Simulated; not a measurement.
An input:

```yaml
crystal:
  lattice:
    - [2.6268973518, 0.0, 0.0]
    - [0.0, 2.6268973518, 0.0]
    - [0.0, 0.0, 2.6268973518]
  atoms:
    - { symbol: P, position: [0.0, 0.0, 0.0] }
hamiltonian:
  xc: blyp
  pseudopotentials:
    kind: paw
    paw:
      P: "pseudopotentials/P.paw"
basis:
  ecutwfc: 420
  fft_grid_basis: typed
kpoints:
  mp_grid: { grid: [14, 14, 14], shift: [0, 0, 0] }
magnetization:
  spin_polarized: false
scf:
  occupations: { method: fermi_dirac, width: 0.1 }
  lower_state_search: "off"
output:
  stress: true
```

Output

```
Engine: dft, x86_64-unknown-linux-gnu
Pseudopotentials: kind: paw
Pseudopotential: P, paw, valence charge 5, recommended cutoff 420 eV (normal) 
Functional definition: BLYP
  parameter beta = 0.0042
  parameter a = 0.04918
  parameter b = 0.132
  parameter c = 0.2533
  parameter d = 0.349
  exchange = b88_x(beta = beta)
  correlation = lyp_c(a = a, b = b, c = c, d = d)
Crystal: 1 atoms, lattice volume = 18.127 Å³
Basis set: ecut = 420 eV, 365 PW (Γ), exchange–correlation on 36×36×36 points (8 copies of the dense FFT grid, shifted against one another)
Bands: 7, of which v1, the nominal top of the filled ones, is band 3 counted from 1 (2 counted from 0)
Symmetry: 48 space group operations
Space group: Pm-3m (ITA 221), of the structure as read, at distance tolerance 2.6e-5 Å
k-points: 120 of 2744
Non-local potential: P, projectors of the file, l = 0: 2, l = 1: 2, l = 2: 2
PAW form: soft (Blöchl's): semilocal exchange-correlation on the pseudo side does not see the compensation charge
PAW frozen core: P, regenerated for the run's functional, and the local potential with it (the file was generated under x = pbe(κ = 0.804, μ = 0.2195149727645171), c = pbe(β = 0.06672455060314922))
PAW one-centre angular grid: P, 110 points (default); XC on 64 Gauss nodes
Initial density: superposition of atomic densities (neutral atoms: chi_scale 0, normalization atom), corrected by the library's trained network
Initial wavefunctions: pseudopotential atomic-orbital guess
Functional: x = b88, c = lyp
SCF iter   1: F=—  HF=-759.337199 eV  |F-HF|=—  |Δ(HF+E_count)|=         —  Δρ=1.03e-2  dr2=2.48e-2  ethr=1.77e-3  ⟨swp⟩=5.9  Hψ=7772  notcnv=0
SCF iter   2: F=—  HF=-759.327424 eV  |F-HF|=—  |Δ(HF+E_count)|=   9.78e-3  Δρ=3.20e-3  dr2=2.45e-3  ethr=4.96e-4  ⟨swp⟩=2.0  Hψ=2101  notcnv=0  defer=19
SCF iter   3: F=—  HF=-759.326542 eV  |F-HF|=—  |Δ(HF+E_count)|=   8.82e-4  Δρ=2.68e-4  dr2=9.02e-6  ethr=4.90e-5  ⟨swp⟩=2.3  Hψ=1128  notcnv=0  defer=19
SCF iter   4: F=—  HF=-759.326537 eV  |F-HF|=—  |Δ(HF+E_count)|=   4.36e-6  Δρ=6.24e-5  dr2=5.85e-7  ethr=1.80e-7  ⟨swp⟩=2.5  Hψ=1150  notcnv=0  defer=19
iter 5 did not close the SCF: its close was put off for the readings that it lacked (scf_convergence_deferred on its scf_iter line)
SCF iter   5: F=-759.326537 eV  HF=-759.326537 eV  |F-HF|=1.01e-9  |Δ(HF+E_count)|=   3.54e-9  Δρ=1.09e-5  dr2=1.19e-8  ethr=1.17e-8  ⟨swp⟩=1.4  Hψ=903  notcnv=0  defer=19
SCF iter   6: F=-759.326537 eV  HF=-759.326537 eV  |F-HF|=8.30e-12  |Δ(HF+E_count)|=   2.98e-9  Δρ=5.79e-7  dr2=6.99e-11  ethr=2.39e-10  ⟨swp⟩=2.8  Hψ=2722  notcnv=0
SCF 1 converged in 6 iterations: F = -759.326537 eV  dr2 = 6.99e-11
SCF converged after 6 iterations
Free energy (F): -759.326537 eV
Harris-Foulkes:  -759.326537 eV  (|F-HF|=8.30e-12)
Internal energy: -759.311331 eV  (E = F + TS)
E sigma→0 (E₀):  -759.318934 eV
Entropy (-TS):   -0.015206 eV (-15.206 meV/atom)
Fermi energy:    8.203659 eV
--- Per-component energies (eV) ---
  E_band       = 11.878443
  E_kinetic    = 67.873354
  E_local      = -42.057550  (includes V_loc(G=0)·N_el)
  E_nonlocal   = 34.579423
  E_hartree    = 8.359775
  E_xc         = -59.061499
  E_vxc        = -57.256781  (∫ρ·V_xc dr)
  E_paw        = -574.609019  (= ΣΔE_a)
  E_vpaw       = -7.979598  (= ΣTr[D̂ρ^β])
  E_aug_tail   = 0.000003  (compensation charges beyond the density's cutoff)
  E_ewald      = -194.412230
  E_core_change = 0.016411  (= ΣΔE_core)
  E_smearing   = -0.015206  (= −TS)
  E_closure    = 0.000000  (closes the sum)
  Σ components = -759.326537   (vs F -759.326537, Δ=0.00e0)
--- Stress (GPa, compression-positive) ---
       -7.178534      -0.000000       0.000000
       -0.000000      -7.178534       0.000000
        0.000000       0.000000      -7.178534
  P = ⅓ Tr σ = -7.1785 GPa (-71.785 kbar)
```

The BLYP equation of state behind this took 0.5 s on 2 threads of Intel Xeon 6975P-C (Granite Rapids). The host was shared, so the time is rough. The program was a development build.
